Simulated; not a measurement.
## A strain series on Be2C (antifluorite): uniaxial along [111], other directions held

Be2C in the antifluorite structure, relaxed with r2SCAN in a plane-wave code, then strained (uniaxial along [111], other directions held; changes of length per length, axes as in the cell below) with the atoms relaxed again within the symmetry that is left. Space group Fm-3m (No. 225), cubic; conventional cell a = 4.321 Å, 6.72 Å³ an atom. Around C lie 8 Be at 1.87 Å; around Be lie 4 C at 1.87 Å. The values are computed, spin-unpolarised, and not measurements.

```
C Be
1.0
     0.00000    2.16049    2.16049
     2.16049    0.00000    2.16049
     2.16049    2.16049    0.00000
C Be
1 2
Direct
  0.00000 0.00000 0.00000
  0.25000 0.25000 0.25000
  0.75000 0.75000 0.75000
```

Gaps are the least over each mesh (PBE 10×10×10, r2SCAN 10×10×10, HSE06 8×8×8 when unstrained) and the special points, which keep their unstrained names; stress is the change from the unstrained cell, compression positive.

```csv
strain (%),"gap, PBE (eV)","gap, r2SCAN (eV)","gap, HSE06 (eV)","edges, HSE06","stress along the strain, r2SCAN (GPa)","energy rise, r2SCAN (meV/atom)"
-2.52,1.114,1.473,1.873,Γ → X,+13.76,7.0
-1.5,1.142,1.501,1.893,Γ → X,+7.84,2.4
0.0,1.173,1.531,1.912,Γ → X,0.00,0.0
+3.0,1.127,1.482,1.868,Γ → X,-12.60,8.4
```

Between zero and the nearest strains the slope of the HSE06 gap against strain is +0.012 eV per percent for negative and -0.015 for positive strain; it falls either way, as happens when edge states split or other valleys take over.

The meshes of the hybrids are coarse, so their gaps aren't converged to the digits shown.

Wall time of the runs with 3 atoms in the input: PBE single point (4 runs), 0.4 to 0.77 s each; r2SCAN single point (4 runs), 0.68 to 1.4 s each; HSE06 single point (4 runs), 9.4 to 20 s each. They ran on 4 threads of Arm Neoverse V1 (where recorded). Launch command of the longest: `dft run input.yaml --threads 4 --pin off --max-ram 4608MiB --backend cpu --events-out ev --progress --plain --runs-dir out`. Each time covers all that its run computed. Some hosts were shared, so the times are rough. The program was a development build.
